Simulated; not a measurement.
# What DFT gives for Lu$_{2}$AlSi$_{2}$

```xyz
5
Lattice="-0.0379 -0.0298 3.8390 4.1269 -2.8680 1.9008 4.0540 2.7034 -1.9805" Properties=species:S:1:pos:R:3 pbc="T T T"
Lu    5.8169   -0.1841    1.7526
Lu    2.3220    0.0282    1.9297
Si    4.2043   -1.2500    3.8317
Si    3.9822    1.0587   -0.1768
Al    0.0315   -0.0012    0.0515
```

Level: r2SCAN, no spin polarisation; 500 eV; 6×4×4 (shifted by 0.5, 0, 0 steps) mesh; fermi-dirac occupations (width 0.1 eV); the program, fixed geometry.

**Forces.** The largest is on Si4: 2.19 eV/Å, components (1.33, 0.45, 1.68). It makes 94° with the line to a nearest neighbour, Si3 at 2.30 Å.
**At the Fermi level.** It is a metal, with about 2 states/eV a cell as the mean within 0.25 eV of the Fermi level, mostly Lu d (63 %) and Si p (18 %).
**Formation energy.** -0.59 eV an atom against the elements' usual phases (free molecules for gases, crystals otherwise, with no correction for O₂ or N₂), so it is bound against them; other compounds may still compete. Relaxing would lower it.
**Stress.** The pressure is 12.4 GPa (compression positive), so with the atoms held at these fractions the cell would first expand; the forces are large, so a full relaxation may end otherwise. The principal stresses 6.8, 9.8, 20.6 GPa differ, so its shape would change too.
**Charges.** Bader charges in e: Lu +1.39, Al +1.02, Si -1.90. In the mean Lu gives up most and Si takes most.

Origin: a strained cell with displaced atoms, so it need not be a known compound. Caveats: the k mesh is coarse if the cell is a metal; atoms or cell far from equilibrium.

Cost: the run behind this (5 atoms in its input) took 2.1 min of wall time on 2 threads (processor not recorded). The program was a development build.
